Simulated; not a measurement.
input.yaml

```yaml
crystal:
  lattice:
    - [0.0, 3.3705086096, 3.3705086096]
    - [3.3705086096, 0.0, 3.3705086096]
    - [3.3705086096, 3.3705086096, 0.0]
  atoms:
    - { symbol: Hf, position: [0.125, 0.125, 0.125] }
    - { symbol: Hf, position: [0.875, 0.875, 0.875] }
hamiltonian:
  xc: rpbe
  pseudopotentials:
    kind: paw
    paw:
      Hf: "pseudopotentials/Hf.paw"
basis:
  ecutwfc: 420
  fft_grid_basis: typed
kpoints:
  mp_grid: { grid: [9, 9, 9], shift: [0, 0, 0] }
magnetization:
  spin_polarized: false
scf:
  occupations: { method: fermi_dirac, width: 0.1 }
  lower_state_search: "off"
output:
  stress: true
```

and its output:

```
Engine: dft, x86_64-unknown-linux-gnu
Pseudopotentials: kind: paw
Pseudopotential: Hf, paw, valence charge 26, recommended cutoff 420 eV (normal) 
Functional definition: RPBE
  parameter kappa = 0.804
  parameter beta = 0.06672455060314922
  exchange = rpbe_x(kappa = kappa, mu = beta*pi^2/3)
  correlation = pbe_c(beta = beta)
Crystal: 2 atoms, lattice volume = 76.580 Å³
Basis set: ecut = 420 eV, 1459 PW (Γ)
Bands: 32, of which v1, the nominal top of the filled ones, is band 26 counted from 1 (25 counted from 0)
Symmetry: 48 space group operations
Space group: Fd-3m (ITA 227), of the structure as read, at distance tolerance 4.2e-5 Å
k-points: 35 of 729
Non-local potential: Hf, projectors of the file, l = 0: 3, l = 1: 2, l = 2: 2, l = 3: 3
PAW form: soft (Blöchl's): semilocal exchange-correlation on the pseudo side does not see the compensation charge
PAW frozen core: Hf, regenerated for the run's functional, and the local potential with it (the file was generated under x = pbe(κ = 0.804, μ = 0.2195149727645171), c = pbe(β = 0.06672455060314922))
PAW one-centre angular grid: Hf, 590 points (default); XC on 64 Gauss nodes
Initial density: superposition of atomic densities (neutral atoms: chi_scale 0, normalization atom), corrected by the library's trained network
Initial wavefunctions: pseudopotential atomic-orbital guess
Functional: x = rpbe, c = pbe(β = 0.06672455060314922)
SCF iter   1: F=—  HF=-31462.322545 eV  |F-HF|=—  |Δ(HF+E_count)|=         —  Δρ=3.31e-3  dr2=1.44e-2  ethr=1.77e-3  ⟨swp⟩=3.8  Hψ=3583  notcnv=0
SCF iter   2: F=—  HF=-31462.320765 eV  |F-HF|=—  |Δ(HF+E_count)|=   1.78e-3  Δρ=1.17e-3  dr2=1.53e-3  ethr=2.77e-5  ⟨swp⟩=2.0  Hψ=1544  notcnv=0
SCF iter   3: F=—  HF=-31462.321286 eV  |F-HF|=—  |Δ(HF+E_count)|=   5.21e-4  Δρ=3.38e-4  dr2=5.75e-5  ethr=2.95e-6  ⟨swp⟩=2.0  Hψ=1766  notcnv=0
SCF iter   4: F=—  HF=-31462.321275 eV  |F-HF|=—  |Δ(HF+E_count)|=   1.06e-5  Δρ=2.77e-4  dr2=4.19e-5  ethr=1.11e-7  ⟨swp⟩=3.1  Hψ=2376  notcnv=0
SCF iter   5: F=—  HF=-31462.321253 eV  |F-HF|=—  |Δ(HF+E_count)|=   2.21e-5  Δρ=1.01e-4  dr2=5.15e-6  ethr=8.07e-8  ⟨swp⟩=2.0  Hψ=2041  notcnv=0
SCF iter   6: F=—  HF=-31462.321252 eV  |F-HF|=—  |Δ(HF+E_count)|=   1.09e-6  Δρ=2.92e-5  dr2=3.39e-7  ethr=9.90e-9  ⟨swp⟩=2.1  Hψ=2073  notcnv=0
SCF iter   7: F=-31462.321252 eV  HF=-31462.321252 eV  |F-HF|=2.91e-10  |Δ(HF+E_count)|=   1.58e-7  Δρ=4.34e-6  dr2=5.56e-9  ethr=1.92e-10  ⟨swp⟩=5.4  Hψ=4919  notcnv=0
SCF 1 converged in 7 iterations: F = -31462.321252 eV  dr2 = 5.56e-9
SCF converged after 7 iterations
Free energy (F): -31462.321252 eV
Harris-Foulkes:  -31462.321252 eV  (|F-HF|=2.91e-10)
Internal energy: -31462.147419 eV  (E = F + TS)
E sigma→0 (E₀):  -31462.234336 eV
Entropy (-TS):   -0.173833 eV (-86.916 meV/atom)
Fermi energy:    10.040437 eV
--- Per-component energies (eV) ---
  E_band       = -448.211860
  E_kinetic    = 847.325316
  E_local      = -14001.294415  (includes V_loc(G=0)·N_el)
  E_nonlocal   = -2491.714740
  E_hartree    = 6440.548988
  E_xc         = -597.646609
  E_vxc        = -527.029863  (∫ρ·V_xc dr)
  E_paw        = -13880.352563  (= ΣΔE_a)
  E_vpaw       = 2843.398354  (= ΣTr[D̂ρ^β])
  E_aug_tail   = -0.000002  (compensation charges beyond the density's cutoff)
  E_ewald      = -7778.641442
  E_core_change = -0.371954  (= ΣΔE_core)
  E_smearing   = -0.173833  (= −TS)
  E_closure    = -0.000000  (closes the sum)
  Σ components = -31462.321252   (vs F -31462.321252, Δ=0.00e0)
--- Stress (GPa, compression-positive) ---
       -1.099345      -0.000000      -0.000000
        0.000000      -1.099345       0.000000
       -0.000000      -0.000000      -1.099345
  P = ⅓ Tr σ = -1.0993 GPa (-10.993 kbar)
```

Timing: the RPBE equation of state behind this (2 atoms in its input) took 1.6 s (wall time) on 2 threads (processor not recorded). The program was a development build.
